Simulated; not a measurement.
## Ta₂NbN₃ under compression: one row to predict

The structure comes from a proposed guess, relaxed at this level; another structure or a mixture of phases may lie lower.

Level of theory: DFT PBE, scalar-relativistic, plane waves, PAW. Settings of the last relaxation (6-atom cell): 420 eV, 6×6×10 k points, Gaussian smearing of 0.10 eV, no spin polarisation.

```xyz
6
Lattice="5.2280 0.0000 0.0000 -2.6140 4.5276 0.0000 0.0000 0.0000 2.9187" Properties=species:S:1:pos:R:3 pbc="T T T"
Ta    0.0000    3.0184    1.4594
Ta    2.6140    1.5092    1.4594
Nb    0.0000    0.0000    0.0000
N     2.0632    0.0000    0.0000
N    -1.0316    1.7868    0.0000
N     1.5824    2.7408    0.0000
```

The cell was set to several volumes, with shape and atoms relaxed at each where symmetry leaves them free. Pressure is positive in compression, and energies count from the lowest row. No row has a gap on its mesh.

```
row  V (Å³/atom)  P (GPa)  ΔE (meV/atom)
  1       10.133    50.64          195.3
  2       10.478    34.81          103.6
  3       10.824        ?              ?
  4       11.169     9.80           10.3
  5       11.515    -0.01            0.0
  6       11.860    -8.38            9.3
  7       12.205   -15.52           35.3
  8       12.666   -23.41           91.6
```

Question: Find B = −V·ΔP/ΔV from rows 4 and 6 and from rows 1 and 2, and from the two its slope B′ and its value B0 at zero pressure.

Answer: Rows 4 and 6 give −(11.169 + 11.860)/2 × (-8.38 − (9.80))/(11.860 − 11.169) = 302.9 GPa at a mean pressure of 0.71 GPa. Rows 1 and 2 give −(10.133 + 10.478)/2 × (34.81 − (50.64))/(10.478 − 10.133) = 472.9 GPa at a mean pressure of 42.73 GPa. So B′ = (472.9 − 302.9)/(42.73 − (0.71)) = 4.05 and B0 = 302.9 − 4.05 × (0.71) = 300.0 GPa. A third-order Birch–Murnaghan fit to all the energies gives B0 = 301.5 GPa and B′ = 4.3.

Question: Estimate the pressure and energy of row 3.

Answer: From row 5, V0 = 11.515 × (1 + (-0.01)/300.0) = 11.515 Å³/atom. Murnaghan's form P = (B0/B′)·[(V0/V)^B′ − 1] gives (300.0/4.05) × [(11.515/10.824)^4.05 − 1] = 21.10 GPa; the computed pressure is 21.31 GPa, so the estimate is off by -0.21 GPa. The work of compression from row 4, with the mean of the two pressures, gives ΔE = 10.3 + (21.10 + 9.80)/2 × (11.169 − 10.824)/160.2 × 1000 = 43.6 meV/atom (1 eV/Å³ = 160.2 GPa); the computed value is 43.5 meV/atom.

Spin–orbit coupling, which can matter for Ta, is left out. All volumes keep the k mesh of the relaxed cell. A later test with randomly moved atoms came back to the same energy, though modes that don't fit the test's cell weren't probed.

Wall-clock times with 6 atoms in the input, where recorded: PBE cell relaxation (2 runs), 9.9 to 35 s each; PBE fixed-volume relaxation (7 runs), 24 to 30 s each. They ran on one thread of Intel Xeon Platinum 8488C (Sapphire Rapids). Launch command: `dft run input.yaml --threads 1 --pin off --max-ram 2560MiB --backend cpu --events-out ev --progress --plain --runs-dir out`. Each time covers all that its run computed. The hosts were shared with other jobs. The program was a development build.
